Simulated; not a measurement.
These are results of DFT PBE, scalar-relativistic, plane waves, PAW, not measurements. Each cell gets a short relaxation within its symmetry: 420 eV, a coarse mesh through Γ, smearing of 0.15 eV, at most 16 steps to 0.08 eV/Å and 0.8 GPa. No spin polarisation. Energies are free energies per atom, good to about 0.1 eV/atom between metallic cells, end volumes are rough, and groups of ends are read at 0.1 Å.

Two unrelaxed guesses for Sn2HgBN3:

Cell 1.

```xyz
7
Lattice="3.8324 -2.8302 0.0000 3.8324 2.8302 0.0000 -0.6157 0.0000 6.1973" Properties=species:S:1:pos:R:3 pbc="T T T"
Sn    1.3868   -0.4631    5.6138
Sn    5.6623   -0.4631    0.5836
B     3.8324    0.4344    0.0000
Hg    3.5245    1.4259    3.0987
N     3.8324   -2.6554    0.0000
N     3.5245   -0.2734    3.0987
N     3.5245   -1.3659    3.0987
```

Cell 2.

```xyz
7
Lattice="3.8255 0.0000 0.0000 0.0000 3.8255 0.0000 0.0000 0.0000 8.5667" Properties=species:S:1:pos:R:3 pbc="T T T"
Sn    1.9128    1.9128    6.8580
Sn    1.9128    1.9128    1.7087
B     0.0000    0.0000    4.2834
Hg    1.9128    1.9128    0.0000
N     0.0000    0.0000    1.8666
N     0.0000    0.0000    6.7001
N     1.9128    1.9128    4.2834
```

Problem. Compare their energies before and after the relaxation.

Solution. As given, cell 1 is lower by 5.36 eV/atom. Relaxed, cell 2 is lower by 0.18 eV/atom, so the order turns round. Cell 1 goes from C2 at 19.2 Å³/atom to C2 at 20.5 Å³/atom and gains 1.01 eV/atom. Cell 2 goes from P4/mmm at 17.9 Å³/atom to P4/mmm at 15.4 Å³/atom and gains 6.56 eV/atom. The closest pair in cell 1 goes from N–N at 1.09 Å to N–N at 1.10 Å. The closest pair in cell 2 goes from Sn–Hg at 1.71 Å to B–N at 1.47 Å. At the end: the shortest distance is 1.10 Å (N–N) in cell 1 and 1.47 Å (B–N) in cell 2. Cell 1 holds N–N pairs as short as in free N₂ molecules (shortest 1.10 Å); in cell 2 the shortest N–N distance is 2.77 Å. The lowest end among all the guesses of this search lies 0.26 eV/atom under the better of the two.

These runs have no spin–orbit coupling, which can matter for Hg.

Cost: of two of the runs behind this (PBE cell relaxation; inputs of 7 atoms), the shorter took 36 s of wall time and the longer 84 s, on one thread of Arm Neoverse V1. Launch command: `dft run input.yaml --threads 1 --pin off --max-ram 2560MiB --backend cpu --events-out ev --progress --plain --runs-dir out`. The hosts were shared, and the program was a development build.
